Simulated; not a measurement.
**Zone-centre phonons of CuAgF: input and output**

These are results of DFT PBE+D3(BJ), scalar-relativistic, plane waves, PAW, not measurements.

Launched with:
```bash
dft run input.yaml --threads 1 --pin off --max-ram 3072MiB --backend cpu --events-out ev --progress --plain --runs-dir out
```

Input (bare energies are in eV):
```yaml
crystal:
  lattice:
    - [2.8639019113, 0.0, 0.0]
    - [-1.4319509556, 2.4802118091, 0.0]
    - [0.0, 0.0, 5.4919917988]
  atoms:
    - { symbol: Cu, position: [0.3333333333, 0.6666666667, 0.7062587308] }
    - { symbol: Ag, position: [0.6666666667, 0.3333333333, 0.3330997641] }
    - { symbol: F, position: [0.0, 0.0, -0.0393584949] }
basis:
  ecutwfc: 420
kpoints:
  mp_grid: { grid: [18, 18, 8] }
hamiltonian:
  xc: pbe
  dispersion: d3bj
scf:
  occupations: { method: fermi_dirac, width: 0.15 }
output:
  eigenvalues: true
phonons:
  method: dfpt
  eigenvectors: true
```

The end of the output:
```
--- Phonons (Γ-DFPT): 6 representative perturbations + reference, on 695 of 2592 k-points (Σ response iterations 22) ---
  k mesh reduced under 2 symmetry operations, with k and −k counted as one. Each operation leaves every solved perturbation unchanged. A smaller set is not used because it would not reduce the number of displacements ...
  ASR residual: 1.567e-4 → 0.000e0 eV/Å²; symmetrization residual: 3.366e-5 eV/Å²
  pairwise dispersion correction: d3bj (s6 = 1.0, s8 = 0.7875, a1 = 0.4289, a2_bohr = 4.4407), with the weights of each atom's references fixed at the reference crystal's, and the forces and stress that the weights' published response gives ...
  ASR residual per site (eV/Å²): 1.57e-4 6.72e-5 4.49e-5
  Γ frequencies (cm⁻¹): 0.00 0.00 0.00 79.00 79.00 123.49 123.49 203.55 288.01
  non-analytic LO–TO correction: not included (Born effective charges unavailable; polar crystals: no LO–TO splitting at Γ)
```

The run took 10 min on 1 thread of Arm Neoverse V2, with other jobs on the host, peak memory 2 GiB.

The cell was built by swapping an element in a database structure (itself possibly hypothetical) and relaxing; it need not be the stable form of this composition. In a metal, frequencies and elastic constants depend on the k mesh and the smearing, soft modes and shear constants most. Spin polarisation was left out, and a magnetic state may lie lower.